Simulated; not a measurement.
**Kick test of a cell of ZnCd3S4**

The cell was found from a structure generator's guess, not taken from experiment.

These are results of DFT PBE, scalar-relativistic, plane waves, PAW, not measurements. Plane waves to 420 eV, a k mesh through Γ of 8×8×4 on the computed 8-atom cell and Gaussian smearing (0.02 eV); no spin polarisation.

The cell below (8 atoms, space group P-4m2 (No. 115)) is relaxed within its symmetry.

```yaml
crystal:
  lattice:
    - [4.08704, 0.00000, 0.00000]
    - [0.00000, 4.08704, 0.00000]
    - [0.00000, 0.00000, 11.70780]
  atoms:
    - { symbol: Zn, position: [0.00000, 0.00000, 0.00000] }
    - { symbol: Cd, position: [0.50000, 0.50000, 0.23825] }
    - { symbol: Cd, position: [0.00000, 0.00000, 0.50000] }
    - { symbol: Cd, position: [0.50000, 0.50000, 0.76175] }
    - { symbol: S, position: [0.50000, 0.00000, 0.36912] }
    - { symbol: S, position: [0.00000, 0.50000, 0.63088] }
    - { symbol: S, position: [0.50000, 0.00000, 0.89306] }
    - { symbol: S, position: [0.00000, 0.50000, 0.10694] }
```

For the test it was strained at random (σ = 1.5 % a component), the atoms were moved at random (σ = 0.10 Å), and all was relaxed again on a coarse 4×4×1 mesh (in the run’s order of axes) with 0.10 eV smearing, with no symmetry imposed.

Problem. Is the structure stable against such a distortion?

Solution. It returns, within 1 meV/atom of the unmoved cell on that mesh and with the same symmetry when read at 0.1 Å. No instability shows in this cell; modes of other wave vectors, which need another repeat, aren't tested.

Wall time of the runs with 8 atoms in the input, where recorded: PBE single point, 5.9 s; PBE cell relaxation (2 runs), 65 s to 4.1 min each. They ran on one thread of Intel Xeon Platinum 8259CL (Skylake/Cascade Lake). Launch command: `dft run input.yaml --threads 1 --pin off --max-ram 2560MiB --backend cpu --events-out ev --progress --plain --runs-dir out`. This isn't a like-for-like benchmark. The hosts were shared with other jobs. The program was a development build.
